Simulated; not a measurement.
A trial structure of Sn5H was built thus: random cell by space group and Wyckoff sites (R-3m, No. 166). Lengths were set from tabulated atomic sizes, so they are only a guess.

```cif
data_structure
_symmetry_space_group_name_H-M 'R-3m:H'
_symmetry_Int_Tables_number 166
_cell_length_a 6.0844
_cell_length_b 6.0844
_cell_length_c 16.5715
_cell_angle_alpha 90.000
_cell_angle_beta 90.000
_cell_angle_gamma 120.000
_cell_volume 531.29
loop_
_atom_site_label
_atom_site_type_symbol
_atom_site_symmetry_multiplicity
_atom_site_Wyckoff_symbol
_atom_site_fract_x
_atom_site_fract_y
_atom_site_fract_z
_atom_site_occupancy
Sn1 Sn 3 a 0.00000 0.00000 0.00000 1
Sn2 Sn 6 c 0.00000 0.00000 0.86515 1
Sn3 Sn 6 c 0.00000 0.00000 0.70555 1
H1 H 3 b 0.66667 0.33333 0.83333 1
```

All numbers below come from an electronic-structure code, DFT PBE, scalar-relativistic, plane waves, PAW. Cutoff 420 eV, Gaussian smearing, Γ-centred meshes. Cell and atoms relax first on a coarse mesh, the cell is then made exact in the group found at 0.06 to 0.08 Å, and last on a converged mesh; the steps can't lower the symmetry of their start. No spin polarisation.

A guess keeps its type if space group and coordination stay and the shape of the cell changes little (axis ratios within about 15 %, angles within 6°); the volume may change.

Question: Does this structure survive the relaxation?

Answer: It doesn't keep its type. The symmetry stays R-3m (No. 166). The volume per atom shrinks by 18.4 %, from 29.5 to 24.1 Å³. The shortest distance goes from 2.23 Å (Sn–Sn) to 1.98 Å (Sn–H). The ratio c/a of the conventional cell changes by a factor of 1.14. Counting neighbours within 15 % of an atom's shortest distance, the start has H 8, Sn 1/2 and the end H 2, Sn 1/8. In detail, at the end Sn on a site of symmetry -3m has 8 Sn at 3.09–3.25 Å; Sn on a site of symmetry 3m is surrounded by 5 Sn at 3.09–3.35 Å, 3 H at 3.16 Å and 3 Sn at 3.58 Å; H is surrounded by 2 Sn at 1.98 Å and 6 Sn at 3.16 Å; 1 more site not described.

```
CELL_PARAMETERS angstrom
2.72463 1.57306 5.61610
-2.72463 1.57306 5.61610
0.00000 -3.14613 5.61610
ATOMIC_POSITIONS crystal
Sn 0.00000 0.00000 0.00000
Sn 0.81680 0.81680 0.81680
Sn 0.18320 0.18320 0.18320
Sn 0.61774 0.61774 0.61774
Sn 0.38226 0.38226 0.38226
H 0.50000 0.50000 0.50000
```

Formation energies are uncorrected and refer to the elements' standard structures at the same level (H₂ as a molecule). The references include grey tin.

Question: At what energy does it end?

Answer: +0.19 eV/atom. The separate elements lie lower, so it is unstable against them.

The last run used a 6×6×6 mesh for its 6-atom cell and Gaussian smearing of 0.10 eV. The cell is a metal run without spin; a magnetic state may lie lower. With hydrogen, zero-point motion can shift formation energies by some tens of meV/atom. Symmetry constrained the relaxation, so the result can be a saddle point. Another cell of the same search, in P-3m1, lies 119 meV/atom lower, so this cell isn't the stable form at this level.

In counts of neighbours, a slash parts the counts of unlike sites.

Time and hardware: 3 of the runs behind this (PBE cell relaxation; inputs of 6 to 12 atoms) took 35 s to 7.7 min of wall time each, on one thread of Arm Neoverse V2. Launch command: `dft run input.yaml --threads 1 --pin off --max-ram 2560MiB --backend cpu --events-out ev --progress --plain --runs-dir out`. The hosts were shared, so the times are rough. The program was a development build.
